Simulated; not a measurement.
Two free-standing sheets computed with an electronic-structure code: BAs (honeycomb monolayer, relaxed with r2SCAN, a = 3.366 Å); SiS2 (1T monolayer, relaxed with r2SCAN, a = 3.288 Å). Levels count from the vacuum; they are Kohn-Sham or hybrid levels of free sheets, without interface dipoles, strain from stacking or quasiparticle shifts. No spin polarisation and no zero-point or thermal terms; whether a cell exists isn't addressed.

```
 level  BAs valence top (eV)  BAs conduction bottom (eV)  SiS2 valence top (eV)  SiS2 conduction bottom (eV)
   PBE                 -4.88                       -4.14                  -6.49                        -5.06
r2SCAN                 -5.09                       -4.12                  -6.78                        -4.99
 HSE06                 -5.19                       -4.03                  -7.09                        -4.80
  PBE0                 -5.49                       -3.75                  -7.45                        -4.45
```

Task: Work out the band offsets of the pair with HSE06.

Result: Valence offset: -5.19 − (-7.09) = 1.90 eV, with BAs on top. Conduction offset: |-4.03 − (-4.80)| = 0.77 eV, with SiS2 lower.

Task: Which type of alignment is that, and where do carriers collect?

Result: Type II: holes collect in BAs and electrons in SiS2, across an interlayer gap of -4.80 − (-5.19) = 0.39 eV. The levels disagree: PBE type III, r2SCAN type II, HSE06 type II, PBE0 type II.

Task: What is the lattice mismatch?

Result: (3.288 − 3.366)/3.366 = -2.3 %, so a stack forms a moiré pattern or strains both layers.

Task: Do the edges of BAs straddle the water redox levels at pH 0, −4.44 and −5.67 eV?

Result: The conduction bottom, -4.03 eV, lies 0.41 eV above H⁺/H₂, and the valence top, -5.19 eV, 0.48 eV above O₂/H₂O: no.

Spin-orbit coupling is left out.

Where an edge lies off the special points, it is a point of the mesh or the k point where a search put PBE's edge or least direct gap, reused for the other functionals, whose own edges may lie a little apart; PBE's own value is read along its path and can be a few hundredths of an eV high.

The meshes of the hybrids are coarse, so their gaps aren't converged to the digits shown.

Wall-clock times with 2 to 3 atoms in the input: PBE band structure (2 runs), 3 to 4 s each on 2 threads; r2SCAN single point (2 runs), 6.4 to 7 s each on 2 threads; r2SCAN relaxation (2 runs), 6.3 to 15 s each on one NVIDIA H100 GPU, with 2 threads; PBE relaxation (2 runs), 4.9 to 19 s each on one NVIDIA H100 GPU, with 2 threads; PBE0 single point (2 runs), 15 to 19 s each on one NVIDIA H100 GPU, with 2 threads; HSE06 single point (2 runs), 16 to 31 s each on one NVIDIA H100 GPU, with 2 threads. They ran on 2 threads of AMD EPYC 7R13 (Zen 3), plus one NVIDIA H100 GPU for 8 of the runs. This isn't a like-for-like benchmark. The hosts were shared with other jobs. The program was a development build.
